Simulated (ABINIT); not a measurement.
# Ti2C (P-3m1) in ABINIT: reference runs

Aim: a first look at Ti2C with PBE, on the cell as given.

All numbers are computed with ABINIT 10.8.3 (patched build); they aren't measurements. Logs are shortened: lines on timing, memory, paths and dates and some standing lists are left out, and cuts for length are marked. The log counts tension as positive stress, the text compression.

**1. Starting point**

It takes space group P-3m1 (No. 164, trigonal). The conventional cell has a = 3.025 Å, b = 3.025 Å, c = 4.838 Å, α = 90.00°, β = 90.00°, γ = 120.00°. Ti (site symmetry 3m) has 3 C at 2.10 Å as nearest neighbours. Around C (site symmetry -3m) lie 6 Ti at 2.10 Å.

The cell was built by a generator and needn't be a form met in nature.

**2. Single point, PBE**

Contents of run.abi:

```
# Pseudopotentials
pp_dirpath "./"
pseudos "Ti.GGA_PBE-JTH.xml, C.GGA_PBE-JTH.xml"

# Structure
acell 3*1.0 Angstrom
rprim
     3.0246500000     0.0000000000     0.0000000000
    -1.5123200000     2.6194200000     0.0000000000
     0.0000000000     0.0000000000     4.8383900000
ntypat 2
znucl 22 6
natom 3
typat 1 1 2
xcart
    -0.0000117899     1.7462887314     3.6739346787
     1.5123417899     0.8731312686     1.1644553213
     0.0000000000     0.0000000000     0.0000000000 Angstrom

# Plane-wave basis
ecut 19.0
pawecutdg 38.0
pawxcdev 0

# k points
kptopt 1
ngkpt 10 10 6
nshiftk 1
shiftk 0.0 0.0 0.0

# Exchange and correlation
ixc 11

# Bands and occupations
nband 18
occopt 3
tsmear 0.00183747

# SCF cycle
nstep 100
tolvrs 1.0e-9

# Output
iomode 3
prtwf 0
prteig 0
prtebands 0
enunit 1
prtden 1
prtvha 1
prtvclmb 1
prtpot 1
```

Potentials or basis: JTH PAW PBE v2.0.

Launch:

```bash
abinit run.abi > log 2>&1
```

run.abo:

```text
.Version 10.8.3 of ABINIT
 Symmetries : space group C2/m (# 12); Bravais mC (1-face-center monocl.)
================================================================================
 Values of the parameters that define the memory need of the present run
     intxc =       0    ionmov =       0      iscf =      17    lmnmax =      18
     lnmax =       6     mgfft =      36  mpssoang =       3    mqgrid =    3001
     natom =       3  nloc_mem =       2    nspden =       1   nspinor =       1
    nsppol =       1      nsym =       4    n1xccc =       1    ntypat =       2
    occopt =       3   xclevel =       2
       mpw =        1038          nfft =       20736          nkpt =         172
 PAW method is used; the additional fine FFT grid is defined by:
   mgfftf=        54    nfftf =     55296
================================================================================
================================================================================

--------------------------------------------------------------------------------
------------- Echo of variables that govern the present computation ------------
--------------------------------------------------------------------------------
 -outvars: echo values of preprocessed input variables --------
            acell      5.7157547062E+00  5.7157547062E+00  9.1432319903E+00 Bohr
              amu      4.78800000E+01  1.20110000E+01
             ecut      1.90000000E+01 Hartree
           enunit           1
                       outvar_i_n : Printing only first  50 k-points.
              ixc          11
                       outvar_i_n : Printing only first  50 k-points.
         kptrlatt       10    0    0      0   10    0      0    0    6
          kptrlen      5.48593919E+01
            natom           3
            nband          18
            ngfft          24      24      36
          ngfftdg          32      32      54
             nkpt         172
            nstep         100
             nsym           4
           ntypat           2
                       prtocc : prtvol=0, do not print more k-points.
           occopt           3
        pawecutdg      3.80000000E+01 Hartree
         pawxcdev           0
        prtebands           0
           prteig           0
           prtpot           1
         prtvclmb           1
           prtvha           1
            prtwf           0
            rprim      1.0000000000E+00  5.4752827446E-07  0.0000000000E+00
                      -4.9999976943E-01  8.6602553690E-01  0.0000000000E+00
                       0.0000000000E+00  0.0000000000E+00  1.0000000000E+00
          spgroup          12
           tolvrs      1.00000000E-09
           tsmear      1.83747000E-03 Hartree
            typat      1  1  2
           useylm           1
                       outvars : Printing only first  50 k-points.
           xangst     -1.4658308075E-05  1.7462903875E+00  3.6739346787E+00
                       1.5123389215E+00  8.7313292468E-01  1.1644553213E+00
                       0.0000000000E+00  0.0000000000E+00  0.0000000000E+00
            xcart     -2.7700187731E-05  3.3000105686E+00  6.9427303472E+00
                       2.8579063712E+00  1.6499820992E+00  2.2005016431E+00
                       0.0000000000E+00  0.0000000000E+00  0.0000000000E+00
             xred      3.3333000000E-01  6.6667000000E-01  7.5933000000E-01
                       6.6667000000E-01  3.3333000000E-01  2.4067000000E-01
                       0.0000000000E+00  0.0000000000E+00  0.0000000000E+00
            znucl       22.00000    6.00000

================================================================================

 chkinp: Checking input parameters for consistency.

================================================================================
== DATASET  1 ==================================================================

--- !DatasetInfo
iteration_state: {dtset: 1, }
dimensions: {natom: 3, nkpt: 172, mband: 18, nsppol: 1, nspinor: 1, nspden: 1, mpw: 1038, }
cutoff_energies: {ecut:  19.0, pawecutdg:  38.0, }
electrons: {nelect:   2.80000000E+01, charge:   0.00000000E+00, occopt:   3.00000000E+00, tsmear:   1.83747000E-03, }
meta: {optdriver: 0, ionmov: 0, optcell: 0, iscf: 17, paral_kgb: 0, }
...

 Exchange-correlation functional for the present dataset will be:
  GGA: Perdew-Burke-Ernzerhof functional - ixc=11
  J.P.Perdew, K.Burke, M.Ernzerhof, PRL 77, 3865 (1996)

 Real(R)+Recip(G) space primitive vectors, cartesian coordinates (Bohr,Bohr^-1):
 R(1)=  5.7157547  0.0000031  0.0000000  G(1)=  0.1749550  0.1010102  0.0000000
 R(2)= -2.8578760  4.9499895  0.0000000  G(2)= -0.0000001  0.2020206  0.0000000
 R(3)=  0.0000000  0.0000000  9.1432320  G(3)=  0.0000000  0.0000000  0.1093705
 Unit cell volume ucvol=  2.5868887E+02 bohr^3
 Angles (23,13,12)=  9.00000000E+01  9.00000000E+01  1.19999953E+02 degrees

 Coarse grid specifications (used for wave-functions):

[... 65 lines left out ...]
- [  0.0000000,   0.0000000,   9.1432320, ]
lattice_lengths: [   5.71575,    5.71575,    9.14323, ]
lattice_angles: [ 90.000,  90.000, 120.000, ] # degrees, (23, 13, 12)
lattice_volume:   2.5868887E+02
convergence: {deltae:  4.917E-12, res2:  1.322E-10, residm:  7.867E-04, diffor: null, }
etotal    :  -1.23112829E+02
entropy   :   0.00000000E+00
fermie    :   2.96318808E-01
cartesian_stress_tensor: # hartree/bohr^3
- [ -2.29752350E-04,   5.73974557E-09,   4.81492218E-08, ]
- [  5.73974557E-09,  -2.29745722E-04,  -2.77989571E-08, ]
- [  4.81492218E-08,  -2.77989571E-08,  -2.32922332E-04, ]
pressure_GPa:   6.7906E+00
xred      :
- [  3.3333E-01,   6.6667E-01,   7.5933E-01, Ti]
- [  6.6667E-01,   3.3333E-01,   2.4067E-01, Ti]
- [  0.0000E+00,   0.0000E+00,   0.0000E+00,  C]
cartesian_forces: # hartree/bohr
- [  3.58134222E-06,  -2.06768822E-06,  -5.46152500E-04, ]
- [ -3.58134222E-06,   2.06768822E-06,   5.46152500E-04, ]
- [ -1.41172158E-22,  -1.41172158E-22,  -0.00000000E+00, ]
force_length_stats: {min:   1.99647580E-22, max:   5.46168156E-04, mean:   3.64112104E-04, }
...

 Integrated electronic density in atomic spheres:
 ------------------------------------------------
 Atom  Sphere_radius  Integrated_density
    1        2.30803         10.30558613
    2        2.30803         10.30558613
    3        1.50737          2.48517836

================================================================================

 ----iterations are completed or convergence reached----

 Mean square residual over all n,k,spin=   76.089E-08; max=  78.666E-05
 reduced coordinates (array xred) for    3 atoms
       0.333330000000      0.666670000000      0.759330000000
       0.666670000000      0.333330000000      0.240670000000
       0.000000000000      0.000000000000      0.000000000000
 rms dE/dt=  2.3540E-03; max dE/dt=  4.9936E-03; dE/dt below (all hartree)
    1      -0.000020470067      0.000020470067      0.004993599006
    2       0.000020470067     -0.000020470067     -0.004993599006
    3       0.000000000000      0.000000000000      0.000000000000

 cartesian coordinates (angstrom) at end:
    1     -0.00001465830808     1.74629038747982     3.67393467870000
    2      1.51233892149192     0.87313292467982     1.16445532130000
    3      0.00000000000000     0.00000000000000     0.00000000000000

 cartesian forces (hartree/bohr) at end:
    1      0.00000358134222    -0.00000206768822    -0.00054615249956
    2     -0.00000358134222     0.00000206768822     0.00054615249956
    3     -0.00000000000000    -0.00000000000000    -0.00000000000000
 frms,max,avg= 2.5746614E-04 5.4615250E-04   0.000E+00  0.000E+00  0.000E+00 h/b

 cartesian forces (eV/Angstrom) at end:
    1      0.00018416002119    -0.00010632480327    -0.02808429070364
    2     -0.00018416002119     0.00010632480327     0.02808429070364
    3     -0.00000000000000    -0.00000000000000    -0.00000000000000
 frms,max,avg= 1.3239441E-02 2.8084291E-02   0.000E+00  0.000E+00  0.000E+00 e/A
 length scales=  5.715754706222  5.715754706222  9.143231990331 bohr
              =  3.024647131592  3.024647131592  4.838390000000 angstroms
 Fermi (or HOMO) energy (eV) =   8.06325   Average Vxc (eV)= -11.58234
 Eigenvalues (   eV  ) for nkpt= 172  k points:
 kpt#   1, nband= 18, wtk=  0.00167, kpt=  0.0000  0.0000  0.0000 (reduced coord)
 -48.47132  -48.36989  -25.08424  -24.49878  -24.49877  -24.49531  -24.42786  -24.42786
  -3.27429    3.30803    5.92993    5.92995    6.04435    8.97178    9.27864    9.27866
   9.61366    9.61376
 prteigrs : prtvol=0 or 1, do not print more k-points.

--- !EnergyTerms
iteration_state     : {dtset: 1, }
comment             : Components of total free energy in Hartree
kinetic             :  1.88303190349599E+01
hartree             :  2.43719890353123E+01
xc                  : -8.68726209828021E+00
Ewald energy        : -9.12060437103558E+01
psp_core            :  5.99264043254855E+00
local_psp           : -7.28024393326332E+01
PAW spherical_terms :  3.88576436047052E-01
internal            : -1.23112220202401E+02
'-kT*entropy'       : -6.09259921928092E-04
total_energy        : -1.23112829462323E+02
total_energy_eV     : -3.35007075433487E+03
...

--- !EnergyTermsDC
iteration_state     : {dtset: 1, }
comment             : '"Double-counting" decomposition of free energy'
band_energy         : -1.60408312596464E+01
Ewald energy        : -9.12060437103558E+01
psp_core            :  5.99264043254855E+00
xc_dc               : -2.35260035610546E+01
PAW spherical_terms :  1.66801817544074E+00
internal            : -1.23112219923068E+02
'-kT*entropy'       : -6.09259921928092E-04
total_energy_dc     : -1.23112829182990E+02
total_energy_dc_eV  : -3.35007074673381E+03
...

--- !EnergyTermsWithPAWCore
iteration_state     : {dtset: 1, }
comment             : 'Components of total free energy, including PAW core contributions'
Total energy        : -1.74578982253326E+03
Total energy DC     : -1.74578982225392E+03
Total energy (eV)   : -4.75053611652550E+04
Total energy DC (eV): -4.75053611576540E+04
...

 Cartesian components of stress tensor (hartree/bohr^3)
  sigma(1 1)= -2.29752350E-04  sigma(3 2)= -2.77989571E-08
  sigma(2 2)= -2.29745722E-04  sigma(3 1)=  4.81492218E-08
  sigma(3 3)= -2.32922332E-04  sigma(2 1)=  5.73974557E-09

-Cartesian components of stress tensor (GPa)         [Pressure=  6.7906E+00 GPa]
- sigma(1 1)= -6.75954751E+00  sigma(3 2)= -8.17873556E-04
- sigma(2 2)= -6.75935251E+00  sigma(3 1)=  1.41659901E-03
- sigma(3 3)= -6.85281160E+00  sigma(2 1)=  1.68869145E-04

== END DATASET(S) ==============================================================
================================================================================

 -outvars: echo values of variables after computation  --------
            acell      5.7157547062E+00  5.7157547062E+00  9.1432319903E+00 Bohr
           etotal     -1.2311282918E+02
            fcart      3.5813422155E-06 -2.0676882206E-06 -5.4615249956E-04
                      -3.5813422155E-06  2.0676882206E-06  5.4615249956E-04
                      -1.4117215788E-22 -1.4117215788E-22 -0.0000000000E+00
            rprim      1.0000000000E+00  5.4752827446E-07  0.0000000000E+00
                      -4.9999976943E-01  8.6602553690E-01  0.0000000000E+00
                       0.0000000000E+00  0.0000000000E+00  1.0000000000E+00
           strten     -2.2975234994E-04 -2.2974572225E-04 -2.3292233195E-04
                      -2.7798957123E-08  4.8149221773E-08  5.7397455688E-09
           xangst     -1.4658308075E-05  1.7462903875E+00  3.6739346787E+00
                       1.5123389215E+00  8.7313292468E-01  1.1644553213E+00
                       0.0000000000E+00  0.0000000000E+00  0.0000000000E+00
             xred      3.3333000000E-01  6.6667000000E-01  7.5933000000E-01
                       6.6667000000E-01  3.3333000000E-01  2.4067000000E-01
                       0.0000000000E+00  0.0000000000E+00  0.0000000000E+00
 Calculation completed.
```

Wall time 2.1 min (1 thread of Arm Neoverse V1, shared host); peak memory 0.2 GiB.

Results:

```
Free energy                                           : -3350.0707 eV
Pressure                                              : 6.8 GPa
Largest force                                         : 0.028 eV/Å
Band gap on the k mesh                                : none (metal or under the smearing width)
Valence electrons inside the program's atomic spheres : Ti 10.31; C 2.49
```

Forces on the atoms (eV/Å):
```
Ti   0.000  0.000 -0.028
Ti   0.000  0.000  0.028
C    0.000  0.000  0.000
```

Stress tensor (GPa, compression positive):
```
6.76 0.00 0.00
0.00 6.76 0.00
0.00 0.00 6.85
```
